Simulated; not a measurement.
**Notes on NaCSeN**

```yaml
crystal:
  lattice:
    - [4.19327, 0.00000, 0.00000]
    - [0.00000, 5.82069, 0.00000]
    - [0.00000, 0.00000, 13.79674]
  atoms:
    - { symbol: N, position: [0.25000, 0.70826, 0.06412] }
    - { symbol: N, position: [0.25000, 0.79174, 0.56412] }
    - { symbol: N, position: [0.75000, 0.29174, 0.93588] }
    - { symbol: N, position: [0.75000, 0.20826, 0.43588] }
    - { symbol: C, position: [0.25000, 0.88101, 0.11421] }
    - { symbol: C, position: [0.25000, 0.61899, 0.61421] }
    - { symbol: C, position: [0.75000, 0.11899, 0.88579] }
    - { symbol: C, position: [0.75000, 0.38101, 0.38579] }
    - { symbol: Na, position: [0.25000, 0.93949, 0.39263] }
    - { symbol: Na, position: [0.25000, 0.56051, 0.89263] }
    - { symbol: Na, position: [0.75000, 0.06051, 0.60737] }
    - { symbol: Na, position: [0.75000, 0.43949, 0.10737] }
    - { symbol: Se, position: [0.25000, 0.12013, 0.18592] }
    - { symbol: Se, position: [0.25000, 0.37987, 0.68592] }
    - { symbol: Se, position: [0.75000, 0.87987, 0.81408] }
    - { symbol: Se, position: [0.75000, 0.62013, 0.31408] }
```

Method: r2SCAN, no spin polarisation; PAW, plane waves to 500 eV, 6×5×2 Γ-centred mesh, methfessel-paxton occupations (width 0.0651 eV), atoms fixed.

**Forces.** The largest is on C5 (and as large on other atoms): 6.02 eV/Å, components (0.00, -4.93, -3.44). It makes 0° with the line to a nearest neighbour, N1 at 1.22 Å, pointing towards it.
**Band edges.** Within 0.7 eV of the edges, the states project mainly on Se p (72 %) and N p (26 %) below the gap and on C p (41 %) and N p (28 %) above it.
**Formation energy.** -0.28 eV an atom against the elements' usual phases (free molecules for gases, crystals otherwise, with no correction for O₂ or N₂), so it is bound against them; other compounds may still compete. Relaxing would lower it.
**Stress.** The pressure is -1.0 GPa (compression positive), so with the atoms held at these fractions the cell would first shrink; the forces are large, so a full relaxation may end otherwise. The principal stresses -1.6, -0.9, -0.5 GPa differ, so its shape would change too.
**Electronic structure.** The gap on the k mesh is 4.09 eV; the mesh may miss the band edges, so the true gap of this level can be smaller.

Origin: a known structure type with other elements, at an estimated volume, so it need not be a known compound. Caveats: an odd or shifted mesh can miss the band edges, so this level's true gap may be smaller; atoms or cell far from equilibrium.

The run behind this (16 atoms in its input) took 3.2 min (wall time) on one thread (processor not recorded). The program was a development build.
